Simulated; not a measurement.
## Two states of Ba₂MnMoO₆

```
CELL_PARAMETERS angstrom
-0.00203 3.95149 3.94905
3.95028 0.00356 3.94346
3.95311 3.94873 0.00073
ATOMIC_POSITIONS crystal
Mn 0.98387 0.98091 0.03472
O 0.71285 0.27026 0.27314
O 0.31573 0.70466 0.26549
O 0.24624 0.70179 0.75259
O 0.75754 0.24069 0.71641
O 0.22801 0.28286 0.72130
O 0.71471 0.71649 0.28324
Mo 0.48767 0.45073 0.51507
Ba 0.21134 0.21109 0.28160
Ba 0.76056 0.74829 0.76095
```

Single point with PBE, with U_eff = 5.97 eV on Mn d, U_eff = 3.21 eV on Mo d (all-electron-ortho-atomic projectors). Cutoff 420 eV, PAW datasets, 4×4×4 (shifted by 0.5, 0, 0 steps) k mesh, fermi-dirac filling (width 0.1 eV).

State A: Mn1 up (collinear spin). State B: no moments (no spin polarisation).

**Question.** Which state is lower, and how do they differ?

**Answer.** State A is lower by 423.1 meV an atom at zero smearing; in free energy at this smearing B lies +417.4 meV an atom from A.

```tsv
state	free energy (meV/atom)	largest moment in a small sphere (μB)	net moment (μB/cell)	gap on mesh (eV)	pressure (GPa)	largest force (eV/Å)
A	0.0	4.15	5.00	1.96	40.6	9.71
B	417.4	0.00	0.00	metal	33.5	9.85
```

Origin: a strained cell with displaced atoms, so it need not be a known compound. Caveats: an odd or shifted mesh can miss the band edges, so this level's true gap may be smaller; atoms or cell far from equilibrium; odd electron count without spin polarisation, so a magnetic state may lie lower; the k mesh is coarse if the cell is a metal.

Of two timed runs behind this (inputs of 10 atoms), the shorter needed 13 s of wall time and the longer 18 s, on 2 threads (processor not recorded). The program was a development build.
